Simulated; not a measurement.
Structures of Ag$_{3}$F: which is lowest?

Plane-wave DFT with scalar-relativistic PAW potentials, cutoff 420 eV, Γ-centred meshes chosen by cell and gap, Gaussian smearing with energies taken to zero width. Every cell was relaxed (cell and atoms) in a run of its own, within the symmetry of its start. Functional: PBE.

Relaxed structures (starts from databases or built by putting these elements on another compound's sites):
A. Pm-3m, 4 atoms in the computed cell, a = 4.052 Å; sites (symmetry × multiplicity) Ag 4/mm.m × 3, F m-3m × 1; start: built
B. R-3c, 8 atoms in the computed cell, a = 5.972 Å, c = 13.583 Å; sites (symmetry × multiplicity) Ag .2 × 18, F -3. × 6; start: built

Problem. Rank them by energy. Could pressure change the order?

Solution.
| structure | group | E − E(lowest) (meV/atom) | V (Å³/atom) | gap on mesh (eV) |
| --- | --- | --- | --- | --- |
| B | R-3c | 0.0 | 17.48 | 0.00 |
| A | Pm-3m | 32 | 16.63 | 0.00 |

B is lowest, 32 meV/atom under A. A is denser by 0.85 Å³/atom, so pressure favours it: ΔE/ΔV, with ΔE in eV and 1 eV/Å³ = 160.2 GPa, gives about 6 GPa for equal enthalpy if both cells were rigid, a rough figure since the two compress differently. Other structures may lie lower than all of these, and vibrations aren't counted.

Spin polarisation was left out, and a magnetic state may lie lower.

Of two timed runs behind this (PBE cell relaxation; inputs of 4 to 8 atoms), the shorter took 56 s of wall time and the longer 8.1 min, on one thread of Arm Neoverse V1. Launch command: `dft run input.yaml --threads 1 --pin off --max-ram 2560MiB --backend cpu --events-out ev --progress --plain --runs-dir out`. The hosts were shared with other jobs. The program was a development build.
